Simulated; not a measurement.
# ScAl3C3: reading a single point

```xyz
14
Lattice="3.3855 -0.0020 -0.0029 -1.6945 2.9293 0.0024 -0.0147 0.0056 16.9197" Properties=species:S:1:pos:R:3 pbc="T T T"
C    -0.0284    1.9196    4.2262
C     1.5970    1.0069   12.6576
C    -0.0580    1.9128    9.9632
C     1.6499    0.9706    1.4973
C     0.0371    2.0178   15.4848
C     1.6127    1.0722    7.0290
Sc    0.0907    0.0689   16.8630
Sc    1.7102    2.8226    8.3916
Al    0.0778    2.0408    2.2110
Al    1.6075    1.0272   10.7012
Al   -0.0808    1.8714    6.3606
Al    1.6021    1.0422   14.8289
Al    0.0027    1.9107   12.7504
Al    1.6868    0.9863    4.1839
```

The numbers come from plane-wave PAW DFT: r2SCAN, no spin polarisation, 500 eV, 6×6×1 Γ-centred k points, fermi-dirac occupations (width 0.1 eV). Nothing was relaxed.

Q: What happens at the Fermi level?

A: It is a semimetal on this mesh, with about 0.24 states/eV a cell as the mean within 0.25 eV of the Fermi level, mostly C p (73 %) and Sc d (16 %).

Q: Is the cell too large or too small?

A: The pressure is -3.3 GPa (compression positive), so with the atoms held at these fractions the cell would first shrink; the forces are large, so a full relaxation may end otherwise. The principal stresses -5.9, -3.4, -0.8 GPa differ, so its shape would change too.

Q: Which atom feels the largest force, and which way?

A: The largest is on C2: 3.14 eV/Å, components (2.04, -1.25, 2.03). It makes 137° with the line to a nearest neighbour, Al13 at 1.83 Å, pointing away from it.

Origin: a known structure type with other elements, at an estimated volume, so it need not be a known compound. Caveats: the k mesh is coarse if the cell is a metal; atoms or cell far from equilibrium.

The run behind this (14 atoms in its input) took 3.3 min on one thread (processor not recorded). The program was a development build.
